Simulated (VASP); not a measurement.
Input of a VASP 6.6.1 run:

File INCAR:

```
SYSTEM = Nb
ALGO = Normal ; EDIFF = 1E-6
ENCUT = 520 ; GGA = PE
ISIF = 2 ; ISMEAR = -1
LASPH = .TRUE. ; LCHARG = .TRUE.
LELF = .TRUE. ; LREAL = .FALSE.
LVHAR = .TRUE. ; LWAVE = .FALSE.
NBANDS = 20 ; NELM = 100
PREC = Accurate ; SIGMA = 0.08
```

File KPOINTS:

```
k-points
0
G
  11 11 11
  0 0 0
```

File POSCAR:

```
Nb
1.0
    0.0000000000      2.9263963559      2.9263963559
    2.9263963559      0.0000000000      2.9263963559
    2.9263963559      2.9263963559      0.0000000000
Nb
2
Direct
    0.0000000000      0.0000000000      0.0000000000
    0.2500000000      0.2500000000      0.2500000000
```

Potentials or basis: VASP PAW PBE potentials, release 64 (Nb_sv).

Run with:

```sh
$ cat potpaw_PBE.64/Nb_sv/POTCAR > POTCAR
$ mpirun -np 1 vasp_std > vasp.out
```

Q: Estimate the pressure.

A: 2.1 GPa.

Q: Predict the band gap on the k mesh.

A: None (metal or under the smearing width).

Time and hardware: the PBE single point behind this (2 atoms in its input) needed 33 s on one MPI rank of AMD EPYC 9R45 (Zen 5). The host was shared with other jobs, which can slow a run.
